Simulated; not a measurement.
**PtRh with and without relativity**

```
Rh Pt
1.0
     1.38278    0.79835    4.48503
    -1.38278    0.79835    4.48503
     0.00000   -1.59670    4.48503
Rh Pt
1 1
Direct
  0.50000 0.50000 0.50000
  0.00000 0.00000 0.00000
```

The cell comes from a relaxation on PAW files under the same functional, begun from a database entry that needn't be the ground state.

All-electron LAPW under PBE, with a Γ-centred 17×17×17 k mesh, Fermi–Dirac smearing of 0.05 eV, no spin polarisation. The basis error target is 0.5 meV/atom. The same cell is solved at each level of relativity (Schrödinger's equation, the scalar-relativistic one), and each level may then relax the cell.

The elements are taken as Pt fcc, Rh fcc, each relaxed on PAW files under the same functional and computed by the same method as the compound; zero-point and thermal terms are left out. Formation energies keep the scalar-relativistic cells of compound and elements, so at the other levels neither side is at rest.

Spin–orbit coupling wasn't run.

```tsv
level	P at the cell (GPa)	gap (eV)	ΔE(formation) at the fixed cells (eV/atom)	relaxed V (Å³/atom)
scalar-relativistic	-0.05	0.00	0.000	14.85
non-relativistic	22.9	0.00	?	16.43
```

Q: What belongs in the row "non-relativistic", column "ΔE(formation) at the fixed cells (eV/atom)"?

A: 0.114.

Q: Does scalar relativity shrink or swell this crystal?

A: It shrinks it by 9.6 % in volume against the non-relativistic cell.

Q: How do the Löwdin populations move when relativity is switched off?

A: Rh 5s 0.83 → 0.74, Rh 4d 8.17 → 8.28, Pt 6s 0.97 → 0.77, Pt 5d 8.85 → 9.12 electrons an atom. The projections hold only the shells that the free atoms fill, so charge of other character is partly counted to these shells and partly left out.

Cost: 4 timed runs behind this (inputs of 2 atoms) needed 2.3 to 9.2 min of wall time each, on 2 threads of Arm Neoverse V2. Launch command: `dft run input.yaml --threads 2 --pin off --max-ram 5120MiB --backend cpu --events-out ev --progress --plain --runs-dir out`. The hosts were shared with other jobs. The program was a development build.
